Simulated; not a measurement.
Relaxing magnesium (simple cubic)

All numbers below come from DFT, revPBE, plane waves (420 eV) with PAW, scalar-relativistic. The PAW files were generated under PBE, with cores re-solved for the functional.

k-point mesh 11×11×11, Fermi-Dirac smearing 0.1 eV, no spin polarisation. Cell and atoms relax.

Starting structure:

```
Mg
1.0
     2.92775    0.00000    0.00000
     0.00000    2.92775    0.00000
     0.00000    0.00000    2.92775
Mg
1
Direct
  0.00000 0.00000 0.00000
```

What cell does the relaxation end in?

Pm-3m with a = 3.048 Å; 28.32 Å³ per atom against 25.10 at the start (12.8 %).

How much energy does the relaxation gain?

30.5 meV per atom.

Path of the relaxation (the plane waves are chosen anew near the end, which can shift the energy a little):

| step | E − E(final) (meV/atom) | V (Å³/atom) | P (GPa) | max force (eV/Å) |
| --- | --- | --- | --- | --- |
| 0 | 30.51 | 25.096 | 3.34 | 0.000 |
| 1 | 3.24 | 27.212 | 0.95 | 0.000 |
| 2 | 0.14 | 28.152 | 0.14 | 0.000 |
| 3 | 0.07 | 28.316 | 0.01 | 0.000 |
| 4 | 0.00 | 28.316 | 0.01 | 0.000 |

The revPBE relaxation behind this took 1.7 s on 2 threads of Arm Neoverse V2. The host was shared with other jobs. The program was a development build.
